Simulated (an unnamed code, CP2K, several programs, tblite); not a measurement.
Energy against volume for an ordered 8-atom cell of In₄Bi₃N on the zincblende lattice (P-43m), at fixed shape and fractional coordinates, computed by several methods (PBE and r2SCAN, where shown, with plane waves in the unnamed code); the cell shown is that of r2SCAN. With free coordinates or axes held, a curve is too stiff, and on another method's shape its minimum isn't the method's own volume. It is cubic, P-43m (No. 215); a = 6.308 Å in the conventional setting, 31.38 Å³ an atom. N is surrounded by 4 In at 2.25 Å; In is surrounded by 1 N at 2.25 Å and 3 Bi at 2.93 Å; Bi is surrounded by 4 In at 2.93 Å. Note: simulated data, non-magnetic, for a generated structure that need not be the stable one. Energies count from each curve's lowest point; fits are third-order Birch-Murnaghan.

```
CELL_PARAMETERS angstrom
6.30843 0.00000 0.00000
0.00000 6.30843 0.00000
0.00000 0.00000 6.30843
ATOMIC_POSITIONS crystal
N 0.00000 0.00000 0.00000
In 0.79417 0.79417 0.79417
Bi 0.50000 0.50000 0.00000
In 0.20583 0.20583 0.79417
Bi 0.50000 0.00000 0.50000
In 0.20583 0.79417 0.20583
Bi 0.00000 0.50000 0.50000
In 0.79417 0.20583 0.20583
```

light PBE (260 eV, its own mesh), on the shape of the cell shown:

| V (Å³/atom) | E (meV/atom) |
| --- | --- |
| 28.871 | 105.65 |
| 30.126 | 59.69 |
| 31.382 | 0.00 |
| 32.637 | 0.12 |
| 33.892 | 59.15 |
| 35.147 | 41.74 |

The points scatter about a smooth fit, as a low cutoff and a light mesh can make them, so no fit is quoted.

Q: PBE/SZV (CP2K), on the shape of the cell shown, gives
```tsv
V (Å³/atom)	E (meV/atom)
27.616	208.57
29.499	89.15
31.382	24.74
33.264	0.00
35.147	3.75
```
What equilibrium volume and bulk modulus follow?

A: V₀ = 33.89 Å³ an atom and B₀ = 39 GPa.

Q: GFN2-xTB (tblite), on the shape of the cell shown, as a cluster of 64 atoms at the zone centre, gives
```tsv
V (Å³/atom)	E (meV/atom)
27.616	72.21
29.499	13.79
31.382	0.00
33.264	16.95
35.147	54.14
```
What equilibrium volume and bulk modulus follow?

A: V₀ = 31.16 Å³ an atom and B₀ = 44 GPa.

r2SCAN, on the shape of its own relaxed cell:
```
V (Å³/atom)  E (meV/atom)
     29.499         18.41
     30.440          4.30
     31.382          0.00
     32.323          3.93
     33.264         14.82
```
V₀ = 31.38 Å³ an atom and B₀ = 47 GPa.

Q: PBE/DZVP (CP2K), on the shape of the cell shown, gives
```
V (Å³/atom)  E (meV/atom)
     27.616        150.01
     29.499         55.25
     31.382          9.88
     33.264          0.00
     35.147         15.71
```
What equilibrium volume and bulk modulus follow?

A: V₀ = 32.95 Å³ an atom and B₀ = 40 GPa.

Wall times, where recorded: PBE single point in the unnamed code (6 runs, 8 atoms), 1.2 to 2.6 s each on 2 threads; r2SCAN single point in the unnamed code (5 runs, 8 atoms), 12 to 13 s each on 2 threads. They ran on Arm Neoverse V2. Each time covers all that its run computed. The hosts were shared, so the times are rough. The unnamed code was a development build.
